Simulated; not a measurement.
**Ga: a single-point run**

Aim: a sound single-point run of Ga. The structure is shown as the input types it.

Computed with an electronic-structure code (DFT, PBE, all-electron PAW with datasets made for the crystal, scalar-relativistic, unless a step's input says otherwise).

**What is known from experiment.**

The phase meant is orthorhombic α-Ga, space group $Cmce$, stable at ambient pressure up to melting near $30\,^\circ\mathrm{C}$. All values come from reference works and serve as general checks, not fine tests.

The density of the solid is given as $5.91\ \mathrm{g\,cm^{-3}}$ [9], and the specific gravity at $20\,^\circ\mathrm{C}$ as $5.91$ [10]. The compressibility, $20\times10^{-13}\ \mathrm{cm^2\,dyn^{-1}}$ [11], corresponds to a bulk modulus of $50$ GPa, somewhat below the usual value of about $57$ GPa.

The cohesive energy is $64.8\ \mathrm{kcal\,mol^{-1}}$ [6]. The atomization enthalpy at $298.15$ K, $273.6\ \mathrm{kJ\,mol^{-1}}$ [5], is higher by between $2$ and $3\ \mathrm{kJ\,mol^{-1}}$ and includes thermal terms. The enthalpy of fusion, $80.12\ \mathrm{kJ\,kg^{-1}}$ [8], tests a model of the liquid as much as one of the crystal.

The Debye temperature is $325$ K [3]. The electronic specific heat coefficient is $0.60$ [3] or, for the normal state, $0.596\ \mathrm{mJ\,mol^{-1}\,K^{-2}}$ [7], the same within rounding. The superconducting transition is put at $1.08$ K [2], $1.083$ K [3] and $1.091$ K [4]; other forms of gallium, such as β-Ga and amorphous films, have transitions several kelvin higher.

Nuclear quadrupole resonance at $4.2$ K gives a $^{69}\mathrm{Ga}$ frequency of $11.3122$ MHz [1], a coupling $e^2Qq$ of $22.5$ MHz [1] and an asymmetry parameter of $17.9\,\%$ [1]. For spin $3/2$ the frequency follows from the other two, so these are not three independent tests. A computed field gradient must first be converted with the nuclear quadrupole moment, and only its magnitude compared.

The Ga $3d$ binding energy from X-ray photoemission is $18.5$ eV [12], on an older energy calibration. It is an electron removal energy, which a Kohn–Sham eigenvalue does not strictly represent.

Relative to a static calculation, zero-point motion lowers the cohesive energy by roughly $3\ \mathrm{kJ\,mol^{-1}}$, thermal expansion lowers the room-temperature density by roughly $1\,\%$, and electron–phonon coupling raises the electronic specific heat above its band value.

Sources

[1] a printed reference work, on nuclear quadrupole resonance data for metal compounds
[2] a printed reference work, on disorder dependence of superconducting transition temperatures
[3] a printed reference work, on magnetic transitions and superconducting properties of elements
[4] a printed reference work, on superconducting critical temperatures of elements and compounds
[5] a printed reference work, on atomization energies and heats of formation in teaching
[6] a printed reference work, on crystal bonding, cohesive energies and elasticity of elements
[7] a printed reference work, on thermodynamics and critical parameters of elemental superconductors
[8] a printed reference work, on heat storage materials for electronics cooling
[9] a printed reference work, on physical properties of inorganic compounds, iron to mercury
[10] a printed reference work, on cast iron grades and physical properties of metals
[11] a printed reference work, on pseudopotential theory of cohesion in simple metals
[12] a printed reference work, on photoelectron spectroscopy chemical shifts of metals and oxides

This is context; the session makes no direct comparison.

## (1) The structure to begin with

Symmetry: Cmce, No. 64, orthorhombic system. Conventional cell: a = 4.511 Å, b = 7.645 Å, c = 4.517 Å, α = 90.00°, β = 90.00°, γ = 90.00°. Ga (site symmetry m) has 7 Ga at 2.44 to 2.79 Å as nearest neighbours.

Structure file:

```cif
data_structure
_symmetry_space_group_name_H-M 'Cmce'
_symmetry_Int_Tables_number 64
_cell_length_a 4.5107
_cell_length_b 7.6448
_cell_length_c 4.5167
_cell_angle_alpha 90.000
_cell_angle_beta 90.000
_cell_angle_gamma 90.000
_cell_volume 155.75
loop_
_atom_site_label
_atom_site_type_symbol
_atom_site_symmetry_multiplicity
_atom_site_Wyckoff_symbol
_atom_site_fract_x
_atom_site_fract_y
_atom_site_fract_z
_atom_site_occupancy
Ga1 Ga 8 f 0.50000 0.34750 0.07850 1
```

## (2) Input and run

Contents of input.yaml:

```yaml
crystal:
  lattice:
    - [2.25535, -3.8224, 0.0]
    - [2.25535, 3.8224, 0.0]
    - [0.0, 0.0, 4.5167]
  atoms:
    - { symbol: Ga, position: [0.1525, 0.8475, 0.0785] }
    - { symbol: Ga, position: [0.6525, 0.3475, 0.4215] }
    - { symbol: Ga, position: [0.8475, 0.1525, 0.9215] }
    - { symbol: Ga, position: [0.3475, 0.6525, 0.5785] }
kpoints:
  mp_grid: { grid: [11, 11, 9] }
  band_path:
    path:
      - [0.0, 0.0, 0.0]
      - [-0.5, 0.5, 0.0]
      - [-0.337035342, 0.662964658, 0.0]
      - [0.337035342, 0.337035342, 0.0]
      - [0.0, 0.0, 0.0]
      - [0.0, 0.0, 0.5]
      - [0.337035342, 0.337035342, 0.5]
      - [-0.337035342, 0.662964658, 0.5]
      - [-0.5, 0.5, 0.5]
    npoints: 8
scf:
  occupations: { method: fermi_dirac, width: 0.03 }
  max_iter: many
hamiltonian:
  xc: pbe
  pseudopotentials: { kind: all_electron, datasets: crystal }
output:
  forces: true
  stress: true
  eigenvalues: true
  efg: { contact_densities: true }
```

Launch:

```
dft run input.yaml --threads 1 --pin off --max-ram 3072MiB --backend cpu --events-out ev --progress --plain --runs-dir out
```

**Question.** How will this run end, and is anything wrong with its input?

Nothing was computed: the input was turned down at the start. Its message: «line 27 column 13: invalid u64»

The suspect setting: scf.max_iter is many. The key wants another kind of value (number, word, list or true/false) than the one typed.

Remedy: delete scf.max_iter (the default then holds).
